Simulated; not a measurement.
Input

```yaml
crystal:
  lattice:
    - [0.0, 2.2885734411, 2.2885734411]
    - [2.2885734411, 0.0, 2.2885734411]
    - [2.2885734411, 2.2885734411, 0.0]
  atoms:
    - { symbol: Cd, position: [0.0, 0.0, 0.0] }
hamiltonian:
  xc: revpbe
  pseudopotentials:
    kind: paw
    paw:
      Cd: "pseudopotentials/Cd.paw"
basis:
  ecutwfc: 420
  fft_grid_basis: typed
kpoints:
  mp_grid: { grid: [19, 19, 19], shift: [0, 0, 0] }
magnetization:
  spin_polarized: false
scf:
  occupations: { method: fermi_dirac, width: 0.1 }
```

and its output:

```
Engine: dft, x86_64-unknown-linux-gnu
Pseudopotentials: kind: paw
Pseudopotential: Cd, paw, valence charge 20, recommended cutoff 420 eV (normal) 
Functional definition: revPBE
  parameter kappa = 1.245
  parameter beta = 0.06672455060314922
  exchange = pbe_x(kappa = kappa, mu = beta*pi^2/3)
  correlation = pbe_c(beta = beta)
Crystal: 1 atoms, lattice volume = 23.973 Å³
Basis set: ecut = 420 eV, 459 PW (Γ)
Bands: 14, of which v1, the nominal top of the filled ones, is band 10 counted from 1 (9 counted from 0)
Symmetry: 48 space group operations
Space group: Fm-3m (ITA 225), of the structure as read, at distance tolerance 2.9e-5 Å
k-points: 220 of 6859
Non-local potential: Cd, projectors of the file, l = 0: 3, l = 1: 2, l = 2: 2, l = 3: 1
PAW form: soft (Blöchl's): semilocal exchange-correlation on the pseudo side does not see the compensation charge
PAW frozen core: Cd, regenerated for the run's functional, and the local potential with it (the file was generated under x = pbe(κ = 0.804, μ = 0.2195149727645171), c = pbe(β = 0.06672455060314922))
PAW one-centre angular grid: Cd, 590 points (default); XC on 64 Gauss nodes
Initial density: superposition of atomic densities (neutral atoms: chi_scale 0, normalization atom), corrected by the library's trained network
Initial wavefunctions: pseudopotential atomic-orbital guess
Functional: x = revpbe(κ = 1.245, μ = 0.2195149727645171), c = pbe(β = 0.06672455060314922)
SCF iter   1: F=—  HF=-8260.316064 eV  |F-HF|=—  |Δ(HF+E_count)|=         —  Δρ=2.78e-3  dr2=1.39e-3  ethr=1.77e-3  ⟨swp⟩=5.3  Hψ=15694  notcnv=0
SCF iter   2: F=—  HF=-8260.315819 eV  |F-HF|=—  |Δ(HF+E_count)|=   2.45e-4  Δρ=9.51e-4  dr2=1.57e-4  ethr=6.94e-6  ⟨swp⟩=2.4  Hψ=6783  notcnv=0
SCF iter   3: F=—  HF=-8260.315826 eV  |F-HF|=—  |Δ(HF+E_count)|=   7.43e-6  Δρ=2.50e-4  dr2=4.96e-6  ethr=7.83e-7  ⟨swp⟩=2.0  Hψ=4334  notcnv=0
SCF iter   4: F=—  HF=-8260.315831 eV  |F-HF|=—  |Δ(HF+E_count)|=   4.52e-6  Δρ=2.64e-5  dr2=9.86e-8  ethr=2.48e-8  ⟨swp⟩=2.5  Hψ=4801  notcnv=0
iter 5 did not close the SCF: its close was put off for the readings that it lacked (scf_convergence_deferred on its scf_iter line)
SCF iter   5: F=-8260.315831 eV  HF=-8260.315831 eV  |F-HF|=7.13e-10  |Δ(HF+E_count)|=   8.17e-8  Δρ=2.20e-6  dr2=9.53e-10  ethr=4.93e-10  ⟨swp⟩=2.0  Hψ=4443  notcnv=0
SCF iter   6: F=-8260.315831 eV  HF=-8260.315831 eV  |F-HF|=5.46e-12  |Δ(HF+E_count)|=  1.73e-10  Δρ=1.45e-7  dr2=2.66e-12  ethr=4.77e-12  ⟨swp⟩=1.0  Hψ=8380  notcnv=0
SCF 1 converged in 6 iterations: F = -8260.315831 eV  dr2 = 2.66e-12
SCF converged after 6 iterations
Free energy (F): -8260.315831 eV
Harris-Foulkes:  -8260.315831 eV  (|F-HF|=5.46e-12)
Internal energy: -8260.303702 eV  (E = F + TS)
E sigma→0 (E₀):  -8260.309766 eV
Entropy (-TS):   -0.012129 eV (-12.129 meV/atom)
Fermi energy:    12.848978 eV
--- Per-component energies (eV) ---
  E_band       = -425.465062
  E_kinetic    = 504.291326
  E_local      = -3091.138104  (includes V_loc(G=0)·N_el)
  E_nonlocal   = 31.462858
  E_hartree    = 1445.086675
  E_xc         = -176.905885
  E_vxc        = -221.510548  (∫ρ·V_xc dr)
  E_paw        = -4088.236631  (= ΣΔE_a)
  E_vpaw       = -538.743868  (= ΣTr[D̂ρ^β])
  E_aug_tail   = 0.000015  (compensation charges beyond the density's cutoff)
  E_ewald      = -2884.783475
  E_core_change = -0.080480  (= ΣΔE_core)
  E_smearing   = -0.012129  (= −TS)
  E_closure    = -0.000000  (closes the sum)
  Σ components = -8260.315831   (vs F -8260.315831, Δ=0.00e0)
```

The run behind this took 1 s (wall time) on 2 threads of Intel Xeon 6975P-C (Granite Rapids). The host was shared, and the program was a development build.
